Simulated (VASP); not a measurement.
# F₂, relaxation of the atoms: which settings are enough?

F₂, molecule in box, 2 atoms in the cell. PBE; PAW potentials F (PBE set). VASP 6.6.1.

Wanted: energy within 2 meV/atom; shortest distances from each atom, periodic images included within 0.005 Å.

What the run is for: geometry.

POSCAR:
```
F
1.0
   11.0000000000      0.0000000000      0.0000000000
    0.0000000000     10.0000000000      0.0000000000
    0.0000000000      0.0000000000     10.0000000000
F
2
Direct
    0.4493900000      0.5266390000      0.4710740000
    0.5552340000      0.4772900000      0.5328730000
```

The series start from Plane-wave cutoff (eV): 520; Ionic threshold (EDIFFG): -0.01; Electronic threshold (eV): 1e-6; Precision mode (PREC): Accurate; Electronic steps between moves: NELMIN=4 ALGO=Normal. Each series keeps the choices made before it, and each single choice may use up half of a tolerance.

## Plane-wave cutoff (eV)

| Plane-wave cutoff (eV) | Energy less reference (meV/atom) | Shortest distances from each atom, periodic images included, largest deviation (Å) | Time (s) |
|---|---|---|---|
| 360 | 21.0 | 0.1932 | 437 |
| 400 | 8.6 | 0.0003 | 105 |
| 460 | 5.1 | 0.0014 | 135 |
| 520 | 2.5 | 0.0015 | 188 |
| 640 | 0.4 | 0.0006 | 235 |
| 800 (reference) | 0.0 | 0.0000 | 359 |

## Ionic threshold (EDIFFG)

| Ionic threshold (EDIFFG) | Energy less reference (meV/atom) | Shortest distances from each atom, periodic images included, largest deviation (Å) | SCF iterations | Time (s) |
|---|---|---|---|---|
| -0.1 | 0.0 | 0.0000 | 47 | 264 |
| -0.05 | 0.0 | 0.0000 | 47 | 233 |
| -0.02 | 0.0 | 0.0000 | 47 | 232 |
| -0.01 | 0.0 | 0.0000 | 47 | 235 |
| -0.005 | 0.0 | 0.0000 | 47 | 238 |
| -0.002 (reference) | 0.0 | 0.0000 | 47 | 249 |

## Electronic threshold (eV)

| Electronic threshold (eV) | Energy less reference (meV/atom) | Shortest distances from each atom, periodic images included, largest deviation (Å) | SCF iterations | Time (s) |
|---|---|---|---|---|
| 0.0001 | 0.0 | 0.0000 | 27 | 128 |
| 1e-5 | 0.0 | 0.0000 | 39 | 176 |
| 1e-6 | 0.0 | 0.0000 | 47 | 264 |
| 1e-7 (reference) | 0.0 | 0.0000 | 54 | 258 |

## Precision mode (PREC)

| Precision mode (PREC) | Energy less reference (meV/atom) | Shortest distances from each atom, periodic images included, largest deviation (Å) | SCF iterations | Time (s) |
|---|---|---|---|---|
| Normal | 0.0 | 0.0000 | 27 | 57 |
| Accurate (reference) | 0.0 | 0.0000 | 27 | 128 |

## Electronic steps between moves

| Electronic steps between moves | Energy less reference (meV/atom) | Shortest distances from each atom, periodic images included, largest deviation (Å) | SCF iterations | Time (s) |
|---|---|---|---|---|
| NELMIN=4 ALGO=Normal | 0.0 | 0.0000 | 27 | 57 |
| ALGO=Normal | 0.0 | 0.0000 | 27 | 60 |
| NELMIN=4 MAXMIX=40 ALGO=Normal | 0.0 | 0.0000 | 28 | 60 |
| NELMIN=4 ALGO=Fast | 0.0 | 0.0000 | 26 | 56 |
| NELMIN=4 MAXMIX=40 ALGO=Fast | 0.0 | 0.0001 | 27 | 61 |

## Question

The rows run from the loosest to the tightest (no order: electronic steps between moves). For each series: choose the loosest value from which every tighter one stays within half of the tolerance; where there is no order, keep the first row unless others stay within half of the tolerance and take at least 30 % less time, and then take the fastest.

## Answer

- Plane-wave cutoff (eV): 640
- Ionic threshold (EDIFFG): -0.1
- Electronic threshold (eV): 0.0001
- Precision mode (PREC): Normal
- Electronic steps between moves: NELMIN=4 ALGO=Normal

- Ionic threshold (EDIFFG): the chosen run and the next tighter one took the same steps, so the threshold itself isn't tested here.

## All choices together

| Input | Energy less reference (meV/atom) | Shortest distances from each atom, periodic images included, largest deviation (Å) | Time (s) |
|---|---|---|---|
| the program's defaults (naive) | 42.1 | 0.0004 | 24 |
| chosen settings | 0.4 | 0.0006 | 57 |
| reference settings throughout | 0.0 | 0.0000 | 400 |

The tolerance is met.

Values of the reference run: Shortest distances from each atom, periodic images included: 1.423, 9.462, 9.594, 9.855, 1.423, 9.462, 9.594, 9.855 Å.

## The input

INCAR:
```
ALGO = Normal ; EDIFF = 1E-4
EDIFFG = -0.1 ; EFERMI = MIDGAP
ENCUT = 640 ; GGA = PE
GGA_COMPAT = False ; IBRION = 2
ISIF = 0 ; ISMEAR = 0
LASPH = True ; LCHARG = False
LREAL = False ; LWAVE = False
NELM = 120 ; NELMDL = -8
NELMIN = 4 ; NSW = 120
PREC = Normal ; SIGMA = 0.03
```

KPOINTS:
```
k-points
0
Gamma
  1 1 1
```

Commands:
```
cat potpaw_PBE.64/F/POTCAR > POTCAR
mpirun -np 1 vasp_gam > vasp.out
```

The chosen input took VASP 6.6.1 57 s on 1 core (Intel Xeon Platinum 8259CL @ 2.50GHz (Skylake/Cascade Lake)), a shared host.
